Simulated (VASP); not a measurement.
# GaSb: parallel tempering

GaSb, F-43m (no. 216), 8 atoms in the cell. PBE, parallel tempering; PAW potentials Sb, Ga (PBE set).

Ensemble: parallel tempering; Temperatures (K): 500, 550, 605, 666; Steps between swap attempts: 5.

## Input

01/INCAR:
```
GGA = PE
PREC = Normal
ENCUT = 200
EDIFF = 1e-05
NELMIN = 4
NELM = 60
ALGO = Normal
LREAL = Auto
LASPH = .TRUE.
ISMEAR = 0
SIGMA = 0.05
ISYM = 0
LWAVE = .FALSE.
LCHARG = .FALSE.
IBRION = 0
NSW = 400
POTIM = 3.0
ISIF = 2
RANDOM_SEED = 356586 0 0
MDALGO = 1
ANDERSEN_PROB = 0.1
IMAGES = 4
LTEMPER = .TRUE.
NTEMPER = 5
TEBEG = 500
TEEND = 500
```

02/INCAR:
```
GGA = PE
PREC = Normal
ENCUT = 200
EDIFF = 1e-05
NELMIN = 4
NELM = 60
ALGO = Normal
LREAL = Auto
LASPH = .TRUE.
ISMEAR = 0
SIGMA = 0.05
ISYM = 0
LWAVE = .FALSE.
LCHARG = .FALSE.
IBRION = 0
NSW = 400
POTIM = 3.0
ISIF = 2
RANDOM_SEED = 356587 0 0
MDALGO = 1
ANDERSEN_PROB = 0.1
IMAGES = 4
LTEMPER = .TRUE.
NTEMPER = 5
TEBEG = 550
TEEND = 550
```

03/INCAR:
```
GGA = PE
PREC = Normal
ENCUT = 200
EDIFF = 1e-05
NELMIN = 4
NELM = 60
ALGO = Normal
LREAL = Auto
LASPH = .TRUE.
ISMEAR = 0
SIGMA = 0.05
ISYM = 0
LWAVE = .FALSE.
LCHARG = .FALSE.
IBRION = 0
NSW = 400
POTIM = 3.0
ISIF = 2
RANDOM_SEED = 356588 0 0
MDALGO = 1
ANDERSEN_PROB = 0.1
IMAGES = 4
LTEMPER = .TRUE.
NTEMPER = 5
TEBEG = 605
TEEND = 605
```

04/INCAR:
```
GGA = PE
PREC = Normal
ENCUT = 200
EDIFF = 1e-05
NELMIN = 4
NELM = 60
ALGO = Normal
LREAL = Auto
LASPH = .TRUE.
ISMEAR = 0
SIGMA = 0.05
ISYM = 0
LWAVE = .FALSE.
LCHARG = .FALSE.
IBRION = 0
NSW = 400
POTIM = 3.0
ISIF = 2
RANDOM_SEED = 356589 0 0
MDALGO = 1
ANDERSEN_PROB = 0.1
IMAGES = 4
LTEMPER = .TRUE.
NTEMPER = 5
TEBEG = 666
TEEND = 666
```

INCAR:
```
ALGO = Normal
ANDERSEN_PROB = 0.1
EDIFF = 1E-5
ENCUT = 200
GGA = PE
IBRION = 0
IMAGES = 4
ISIF = 2
ISMEAR = 0
ISYM = 0
LASPH = T
LCHARG = F
LREAL = Auto
LTEMPER = T
LWAVE = F
MDALGO = 1
NELM = 60
NELMIN = 4
NSW = 400
NTEMPER = 5
POTIM = 3.0
PREC = Normal
RANDOM_SEED = 356586 0 0
SIGMA = 0.05
TEBEG = 500
TEEND = 500
```

KPOINTS:
```
k-points
0
Monkhorst-Pack
  2 2 2
```

01/POSCAR:
```
GaSb
1.0
    6.1180000000      0.0000000000      0.0000000000
    0.0000000000      6.1180000000      0.0000000000
    0.0000000000      0.0000000000      6.1180000000
Sb Ga
4 4
Direct
    0.2500000000      0.2500000000      0.2500000000
    0.2500000000      0.7500000000      0.7500000000
    0.7500000000      0.2500000000      0.7500000000
    0.7500000000      0.7500000000      0.2500000000
    0.0000000000      0.0000000000      0.0000000000
    0.0000000000      0.5000000000      0.5000000000
    0.5000000000      0.0000000000      0.5000000000
    0.5000000000      0.5000000000      0.0000000000
```

02/POSCAR:
```
GaSb
1.0
    6.1180000000      0.0000000000      0.0000000000
    0.0000000000      6.1180000000      0.0000000000
    0.0000000000      0.0000000000      6.1180000000
Sb Ga
4 4
Direct
    0.2500000000      0.2500000000      0.2500000000
    0.2500000000      0.7500000000      0.7500000000
    0.7500000000      0.2500000000      0.7500000000
    0.7500000000      0.7500000000      0.2500000000
    0.0000000000      0.0000000000      0.0000000000
    0.0000000000      0.5000000000      0.5000000000
    0.5000000000      0.0000000000      0.5000000000
    0.5000000000      0.5000000000      0.0000000000
```

03/POSCAR:
```
GaSb
1.0
    6.1180000000      0.0000000000      0.0000000000
    0.0000000000      6.1180000000      0.0000000000
    0.0000000000      0.0000000000      6.1180000000
Sb Ga
4 4
Direct
    0.2500000000      0.2500000000      0.2500000000
    0.2500000000      0.7500000000      0.7500000000
    0.7500000000      0.2500000000      0.7500000000
    0.7500000000      0.7500000000      0.2500000000
    0.0000000000      0.0000000000      0.0000000000
    0.0000000000      0.5000000000      0.5000000000
    0.5000000000      0.0000000000      0.5000000000
    0.5000000000      0.5000000000      0.0000000000
```

04/POSCAR:
```
GaSb
1.0
    6.1180000000      0.0000000000      0.0000000000
    0.0000000000      6.1180000000      0.0000000000
    0.0000000000      0.0000000000      6.1180000000
Sb Ga
4 4
Direct
    0.2500000000      0.2500000000      0.2500000000
    0.2500000000      0.7500000000      0.7500000000
    0.7500000000      0.2500000000      0.7500000000
    0.7500000000      0.7500000000      0.2500000000
    0.0000000000      0.0000000000      0.0000000000
    0.0000000000      0.5000000000      0.5000000000
    0.5000000000      0.0000000000      0.5000000000
    0.5000000000      0.5000000000      0.0000000000
```

Commands:
```
cat potpaw_PBE.64/Sb/POTCAR potpaw_PBE.64/Ga/POTCAR > POTCAR
mpirun -np 4 vasp_std > vasp.out
```

## Result

Mean potential energy by target temperature, over all images (they swap their temperatures):

| Target temperature (K) | Mean potential energy (eV/atom) |
|---|---|
| 500 | -3.5242 |
| 550 | -3.5192 |
| 605 | -3.5159 |
| 666 | -3.5066 |

01/OSZICAR:
```
N       E                     dE             d eps       ncg     rms          rms(c)
DAV:   1     0.712261000701E+02    0.71226E+02   -0.63355E+03   168   0.572E+02
DAV:   2    -0.236022772001E+02   -0.94828E+02   -0.89191E+02   212   0.126E+02
DAV:   3    -0.289533864977E+02   -0.53511E+01   -0.52736E+01   203   0.324E+01
DAV:   4    -0.290333032968E+02   -0.79917E-01   -0.79796E-01   183   0.436E+00
DAV:   5    -0.290354443699E+02   -0.21411E-02   -0.21394E-02   216   0.629E-01    0.824E+00
DAV:   6    -0.288124707923E+02    0.22297E+00   -0.16604E-01   198   0.190E+00    0.512E+00
DAV:   7    -0.287241028175E+02    0.88368E-01   -0.27035E-01   208   0.259E+00    0.458E-01
DAV:   8    -0.287270979792E+02   -0.29952E-02   -0.16176E-02   198   0.594E-01    0.191E-01
DAV:   9    -0.287291741926E+02   -0.20762E-02   -0.40849E-03   193   0.304E-01    0.119E-01
DAV:  10    -0.287290569868E+02    0.11721E-03   -0.15882E-04   198   0.628E-02    0.664E-02
DAV:  11    -0.287291147392E+02   -0.57752E-04   -0.17763E-04   178   0.612E-02    0.686E-03
DAV:  12    -0.287291200895E+02   -0.53503E-05   -0.64830E-06   144   0.128E-02
[... left out ...]
    371 T=   607. E= -.27615334E+02 F= -.28164480E+02 E0= -.28164480E+02  EK= 0.54915E+00 SP= 0.00E+00 SK= 0.00E+00
    399 T=   919. E= -.27561752E+02 F= -.28392947E+02 E0= -.28392947E+02  EK= 0.83120E+00 SP= 0.00E+00 SK= 0.00E+00
[... last step whole ...]
       N       E                     dE             d eps       ncg     rms          rms(c)
DAV:   1    -0.284171046638E+02   -0.24155E-01   -0.12475E-01   168   0.198E+00    0.173E-01
DAV:   2    -0.284181345176E+02   -0.10299E-02   -0.12008E-02   208   0.493E-01    0.570E-02
DAV:   3    -0.284181330528E+02    0.14648E-05   -0.17491E-04   193   0.726E-02    0.439E-02
DAV:   4    -0.284181299454E+02    0.31074E-05   -0.26335E-05   144   0.271E-02
    400 T=  1033. E= -.27483835E+02 F= -.28418130E+02 E0= -.28418130E+02  EK= 0.93430E+00 SP= 0.00E+00 SK= 0.00E+00
```

Limits: 1200 fs of 8 atoms are too short for converged averages.

VASP 6.6.1 took 1308 s on 4 cores (Intel Xeon 6975P-C (Granite Rapids)), a shared host.
